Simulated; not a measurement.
A generator proposed this cell of ZnCd₅O₆.

```cif
data_structure
_symmetry_space_group_name_H-M 'Pmmm'
_symmetry_Int_Tables_number 47
_cell_length_a 3.5451
_cell_length_b 5.0136
_cell_length_c 10.6354
_cell_angle_alpha 90.000
_cell_angle_beta 90.000
_cell_angle_gamma 90.000
_cell_volume 189.03
loop_
_atom_site_label
_atom_site_type_symbol
_atom_site_symmetry_multiplicity
_atom_site_Wyckoff_symbol
_atom_site_fract_x
_atom_site_fract_y
_atom_site_fract_z
_atom_site_occupancy
Zn1 Zn 1 c 0.00000 0.00000 0.50000 1
Cd1 Cd 2 q 0.00000 0.00000 0.83333 1
Cd2 Cd 1 f 0.50000 0.50000 0.00000 1
Cd3 Cd 2 t 0.50000 0.50000 0.33333 1
O1 O 2 r 0.00000 0.50000 0.83333 1
O2 O 1 b 0.50000 0.00000 0.00000 1
O3 O 2 s 0.50000 0.00000 0.33333 1
O4 O 1 g 0.00000 0.50000 0.50000 1
```

All numbers below come from DFT PBE, scalar-relativistic, plane waves, PAW. Plane waves to 420 eV, a k mesh through Γ of 6×4×2 on the computed 12-atom cell and Gaussian smearing (0.10 eV); no spin polarisation.

Formation energies are uncorrected and refer to the elements' standard structures at the same level (O₂ as a molecule).

**Question.** What does a single point on this coarse mesh give?

**Answer.** The pressure is -15.5 GPa (the mean over three directions, positive in compression), the largest force is 0.56 eV/Å, and the energy is −0.85 eV/atom against the elements. The shortest distance is 2.51 Å.

**Question.** Is it a good guess?

**Answer.** A fair one: relaxing gains about 0.17 eV/atom (the start's value is from the coarse mesh, so the gain is rough) in 12 ionic steps and ends at −1.03 eV/atom on the finer mesh. The symmetry stays Pmmm (No. 47). The volume per atom shrinks by 17.4 %, from 15.8 to 13.0 Å³. The shortest distance goes from 2.51 Å (Cd–O and Zn–O) to 2.22 Å (Zn–O). Conventional cell: a = 3.303 Å, b = 4.724 Å, c = 10.001 Å. Zn has 4 O at 2.22 Å and 2 O at 2.36 Å; around Cd on a site of symmetry mm2 lie 6 O at 2.36–2.44 Å; O on a site of symmetry mm2 has 6 Cd at 2.36–2.37 Å; 5 more sites not described.

The last run used a 12×8×4 mesh (in the run's order of axes) for its 12-atom cell and Gaussian smearing of 0.10 eV. The relaxation can't lower the symmetry of the start, and the grade says only how near the guess is to its own end. A structure relaxed within its symmetry needn't be a true minimum. Another cell of ZnCd5O6 relaxed alike, in P-4m2, lies 28 meV/atom lower, so this cell isn't the stable form at this level.

Wall-clock times with 12 atoms in the input, where recorded: PBE single point (3 runs), 18 s to 2 min each; PBE cell relaxation (3 runs), 4 to 8.8 min each. They ran on one thread of AMD EPYC (Zen 3). Launch command: `dft run input.yaml --threads 1 --pin off --max-ram 2560MiB --backend cpu --events-out ev --progress --plain --runs-dir out`. This isn't a like-for-like benchmark. The hosts were shared, and the program was a development build.
